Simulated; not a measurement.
Theory: DFT PBE, scalar-relativistic, plane waves, PAW. All cells share a 420 eV cutoff and Γ-centred k meshes spaced about 0.3 Å⁻¹ or finer (0.25 for metals, 2π included). No spin polarisation in the final relaxations.

All energies are static (0 K, no zero-point motion). All come from trial cells, and lower structures may exist.

Task: Which of these relaxed structures of Ag2WS4 is the lowest in energy?
A.

```xyz
7
Lattice="5.7653 0.0000 0.0000 0.0000 5.7653 0.0000 0.0000 0.0000 5.4797" Properties=species:S:1:pos:R:3 pbc="T T T"
Ag    0.0000    2.8827    2.7399
Ag    2.8827    0.0000    2.7399
W     0.0000    0.0000    0.0000
S     4.4438    4.4438    1.1996
S     1.3215    4.4438    4.2801
S     1.3215    1.3215    1.1996
S     4.4438    1.3215    4.2801
```

B.

```xyz
7
Lattice="-2.9671 2.9671 5.2964 2.9671 -2.9671 5.2964 2.9671 2.9671 -5.2964" Properties=species:S:1:pos:R:3 pbc="T T T"
Ag    2.9671    0.0000    2.6482
Ag    0.0000    2.9671    2.6482
W     0.0000    0.0000    0.0000
S     1.6568   -1.6568    6.5186
S    -1.6568    1.6568    6.5186
S     1.3103    1.3103   -1.2221
S     1.6568    1.6568    4.0743
```

C.

```xyz
7
Lattice="7.1729 0.0000 0.0000 -3.5864 6.2119 0.0000 0.0000 0.0000 4.6358" Properties=species:S:1:pos:R:3 pbc="T T T"
Ag    0.0000    4.1413    2.3179
Ag    3.5864    2.0706    2.3179
W     0.0000    0.0000    2.3179
S     2.2925    0.0000    2.3179
S    -1.1462    1.9853    2.3179
S     2.4402    4.2266    2.3179
S     0.0000    0.0000    0.0000
```

Result: B. It has space group I-42m (No. 121); the next, A, with space group P-42m (No. 111), lies 25 meV/atom higher. Counting S atoms around Ag and W (those within 1.25 times the shortest such distance or 1.15 times the sum of covalent radii, 1.27 where that leaves under three), the lowest and the next both have Ag 4, W 4.

These runs have no spin–orbit coupling, which can matter for W. With atoms moved at random, I-42m and P-42m came back. Without a clear test, and held by symmetry: P-62m. Some types were kept out of the candidates beforehand, so the set may lack a known form.

Time and hardware: 6 of the runs behind this (inputs of 7 atoms; 1 unconverged or failed) lasted 17 s to 6.3 min of wall time each (median 76 s), on one thread of Intel Xeon Platinum 8259CL (Skylake/Cascade Lake). Launch command: `dft run input.yaml --threads 1 --pin off --max-ram 2560MiB --backend cpu --events-out ev --progress --plain --runs-dir out`. The hosts were shared, so the times are rough. The program was a development build.
